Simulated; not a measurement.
Input

```yaml
crystal:
  lattice:
    - [3.0866991071, 0.0, 0.0]
    - [0.0, 3.0866991071, 0.0]
    - [0.0, 0.0, 3.0866991071]
  atoms:
    - { symbol: Sn, position: [0.0, 0.0, 0.0] }
hamiltonian:
  xc: blyp
  pseudopotentials:
    kind: paw
    paw:
      Sn: "pseudopotentials/Sn.paw"
basis:
  ecutwfc: 420
  fft_grid_basis: typed
kpoints:
  mp_grid: { grid: [16, 16, 16], shift: [0, 0, 0] }
magnetization:
  spin_polarized: false
scf:
  occupations: { method: fermi_dirac, width: 0.1 }
output:
  stress: true
```

Output

```
Engine: dft, aarch64-unknown-linux-gnu
Pseudopotentials: kind: paw
Pseudopotential: Sn, paw, valence charge 14, recommended cutoff 420 eV (normal) 
Functional definition: BLYP
  parameter beta = 0.0042
  parameter a = 0.04918
  parameter b = 0.132
  parameter c = 0.2533
  parameter d = 0.349
  exchange = b88_x(beta = beta)
  correlation = lyp_c(a = a, b = b, c = c, d = d)
Crystal: 1 atoms, lattice volume = 29.409 Å³
Basis set: ecut = 420 eV, 587 PW (Γ), exchange–correlation on 48×48×48 points (8 copies of the dense FFT grid, shifted against one another)
Bands: 11, of which v1, the nominal top of the filled ones, is band 7 counted from 1 (6 counted from 0)
Symmetry: 48 space group operations
Space group: Pm-3m (ITA 221), of the structure as read, at distance tolerance 3.1e-5 Å
k-points: 165 of 4096
Non-local potential: Sn, projectors of the file, l = 0: 2, l = 1: 2, l = 2: 2, l = 3: 2
PAW form: soft (Blöchl's): semilocal exchange-correlation on the pseudo side does not see the compensation charge
PAW frozen core: Sn, regenerated for the run's functional, and the local potential with it (the file was generated under x = pbe(κ = 0.804, μ = 0.2195149727645171), c = pbe(β = 0.06672455060314922))
PAW one-centre angular grid: Sn, 590 points (default); XC on 64 Gauss nodes
Initial density: superposition of atomic densities (neutral atoms: chi_scale 0, normalization atom), corrected by the library's trained network
Initial wavefunctions: pseudopotential atomic-orbital guess
Functional: x = b88, c = lyp
SCF iter   1: F=—  HF=-6040.447036 eV  |F-HF|=—  |Δ(HF+E_count)|=         —  Δρ=6.06e-3  dr2=9.28e-3  ethr=1.77e-3  ⟨swp⟩=5.1  Hψ=11085  notcnv=0
SCF iter   2: F=—  HF=-6040.445240 eV  |F-HF|=—  |Δ(HF+E_count)|=   1.80e-3  Δρ=3.88e-3  dr2=4.61e-3  ethr=6.63e-5  ⟨swp⟩=1.2  Hψ=3163  notcnv=0
SCF iter   3: F=—  HF=-6040.444158 eV  |F-HF|=—  |Δ(HF+E_count)|=   1.08e-3  Δρ=4.43e-4  dr2=3.26e-5  ethr=3.29e-5  ⟨swp⟩=1.9  Hψ=2025  notcnv=0
SCF iter   4: F=—  HF=-6040.444192 eV  |F-HF|=—  |Δ(HF+E_count)|=   3.41e-5  Δρ=2.01e-4  dr2=8.83e-6  ethr=2.33e-7  ⟨swp⟩=2.0  Hψ=2986  notcnv=0
SCF iter   5: F=—  HF=-6040.444187 eV  |F-HF|=—  |Δ(HF+E_count)|=   4.93e-6  Δρ=7.70e-5  dr2=1.36e-6  ethr=6.31e-8  ⟨swp⟩=2.3  Hψ=2888  notcnv=0
SCF iter   6: F=-6040.444186 eV  HF=-6040.444186 eV  |F-HF|=1.98e-9  |Δ(HF+E_count)|=   5.44e-7  Δρ=3.81e-6  dr2=2.98e-9  ethr=7.14e-10  ⟨swp⟩=3.1  Hψ=7349  notcnv=0
SCF 1 converged in 6 iterations: F = -6040.444186 eV  dr2 = 2.98e-9
SCF converged after 6 iterations
Free energy (F): -6040.444186 eV
Harris-Foulkes:  -6040.444186 eV  (|F-HF|=1.98e-9)
Internal energy: -6040.424516 eV  (E = F + TS)
E sigma→0 (E₀):  -6040.434351 eV
Entropy (-TS):   -0.019670 eV (-19.670 meV/atom)
Fermi energy:    9.945703 eV
--- Per-component energies (eV) ---
  E_band       = -91.618737
  E_kinetic    = 187.555255
  E_local      = -925.884692  (includes V_loc(G=0)·N_el)
  E_nonlocal   = -33.011427
  E_hartree    = 562.671409
  E_xc         = -380.224519
  E_vxc        = -94.389991  (∫ρ·V_xc dr)
  E_paw        = -4154.259487  (= ΣΔE_a)
  E_vpaw       = -351.231613  (= ΣTr[D̂ρ^β])
  E_aug_tail   = -0.000000  (compensation charges beyond the density's cutoff)
  E_ewald      = -1297.144778
  E_core_change = -0.126277  (= ΣΔE_core)
  E_smearing   = -0.019670  (= −TS)
  E_closure    = -0.000000  (closes the sum)
  Σ components = -6040.444186   (vs F -6040.444186, Δ=0.00e0)
--- Stress (GPa, compression-positive) ---
        3.864915       0.000000      -0.000000
        0.000000       3.864915       0.000000
        0.000000       0.000000       3.864915
  P = ⅓ Tr σ = 3.8649 GPa (38.649 kbar)
```

The BLYP equation of state behind this needed 2.5 s (wall time) on 2 threads (processor not recorded). The program was a development build.
